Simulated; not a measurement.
Molecular dynamics on a 2×2×1 supercell (16 atoms) of MgSe (wurtzite), relaxed with r2SCAN. Forces come from r2SCAN: Langevin thermostat and barostat (NPT), 200 K, steps of 1 fs. Classical nuclei, no spin polarisation; a few dozen steps show the first response, not equilibrium. The structure comes from a prototype and may be hypothetical.

```yaml
crystal:
  lattice:
    - [8.4456133873, 1.0e-10, 0.0]
    - [-4.2228066937, 7.3141157439, 0.0]
    - [0.0, 0.0, 6.8121620907]
  atoms:
    - { symbol: Mg, position: [0.1666666667, 0.3333333333, -0.0019100036] }
    - { symbol: Mg, position: [0.3333333333, 0.1666666667, 0.4980899964] }
    - { symbol: Se, position: [0.1666666667, 0.3333333333, 0.3769100036] }
    - { symbol: Se, position: [0.3333333333, 0.1666666667, 0.8769100036] }
    - { symbol: Mg, position: [0.1666666667, 0.8333333333, -0.0019100036] }
    - { symbol: Mg, position: [0.3333333333, 0.6666666667, 0.4980899964] }
    - { symbol: Se, position: [0.1666666667, 0.8333333333, 0.3769100036] }
    - { symbol: Se, position: [0.3333333333, 0.6666666667, 0.8769100036] }
    - { symbol: Mg, position: [0.6666666667, 0.3333333333, -0.0019100036] }
    - { symbol: Mg, position: [0.8333333333, 0.1666666667, 0.4980899964] }
    - { symbol: Se, position: [0.6666666667, 0.3333333333, 0.3769100036] }
    - { symbol: Se, position: [0.8333333333, 0.1666666667, 0.8769100036] }
    - { symbol: Mg, position: [0.6666666667, 0.8333333333, -0.0019100036] }
    - { symbol: Mg, position: [0.8333333333, 0.6666666667, 0.4980899964] }
    - { symbol: Se, position: [0.6666666667, 0.8333333333, 0.3769100036] }
    - { symbol: Se, position: [0.8333333333, 0.6666666667, 0.8769100036] }
kpoints:
  mp_grid: { grid: [3, 3, 2] }
hamiltonian:
  xc: r2scan
scf:
  occupations: { method: fermi_dirac, width: 0.02 }
md:
  ensemble: npt_langevin
  temperature: 200
  timestep: 1.0
  n_steps: 20
  initial_velocities: maxwell_boltzmann
  seed: 7254
```

Command: `dft run input.yaml --threads 4 --pin off --max-ram 3686MiB --backend cpu --events-out ev --progress --plain --runs-dir out`. It ended after 7.6 min on 4 threads of Arm Neoverse V1, with other jobs on the host, load about 0.6 per core; peak host memory 2.6 GiB.

```tsv
step	t (fs)	T (K)	free energy F from step 0 (meV/atom)	kinetic energy (meV/atom)	pressure (GPa)	volume (Å³/atom)	largest force (eV/Å)
0	0	188	0.0	24.2	0.09	26.30	0.00
1	1	194	0.0	25.1	0.10	26.30	0.03
2	2	187	0.1	24.1	0.10	26.30	0.06
3	3	170	0.3	21.9	0.09	26.30	0.10
4	4	158	0.5	20.4	0.08	26.30	0.13
5	5	158	0.8	20.5	0.06	26.31	0.16
6	6	150	1.2	19.4	0.05	26.32	0.19
7	7	151	1.5	19.5	0.04	26.33	0.22
8	8	144	2.0	18.6	0.01	26.34	0.25
9	9	131	2.4	17.0	-0.03	26.36	0.28
10	10	128	3.0	16.5	-0.06	26.39	0.31
11	11	134	3.5	17.3	-0.09	26.41	0.34
12	12	143	4.1	18.5	-0.11	26.42	0.37
13	13	132	4.8	17.0	-0.13	26.44	0.40
14	14	126	5.4	16.3	-0.15	26.45	0.43
15	15	137	6.1	17.7	-0.15	26.46	0.46
16	16	134	6.8	17.3	-0.17	26.47	0.49
17	17	138	7.5	17.8	-0.17	26.48	0.52
```

The temperature starts at 188 K, is lowest at step 14 (126 K, 14 fs) and ends at 138 K. The thermostat hasn't had time to restore it. The atoms start on their lattice sites with kinetic energy alone, so much of it first passes into potential energy. The job's limit cut the run after 17 of 20 steps.

Positions (Å) and forces (eV/Å) at step 17:
```
cell (Å): 8.465 0.000 0.000; -4.232 7.331 0.000; 0.000 0.000 6.828
Mg  -0.005   2.458  -0.034    -0.138   0.010   0.045
Mg   2.162   1.239   3.389    -0.299  -0.108   0.011
Se  -0.004   2.451   2.553     0.078  -0.126   0.109
Se   2.055   1.214   5.965     0.441   0.002   0.144
Mg  -2.094   6.113   0.054    -0.064  -0.066  -0.466
Mg  -0.027   4.888   3.383     0.357  -0.113   0.163
Se  -2.093   6.070   2.578    -0.171   0.378   0.131
Se   0.037   4.900   5.986    -0.269   0.003  -0.062
Mg   4.252   2.469  -0.010    -0.295  -0.078  -0.104
Mg   6.328   1.259   3.438     0.302  -0.291  -0.022
Se   4.264   2.437   2.582    -0.166   0.059  -0.144
Se   6.319   1.197   6.020     0.116   0.225  -0.132
Mg   2.091   6.130   0.056     0.182  -0.173  -0.346
Mg   4.273   4.860   3.382    -0.333   0.221   0.163
Se   2.098   6.119   2.557     0.181  -0.004   0.488
Se   4.224   4.901   5.989     0.079   0.061   0.023
```
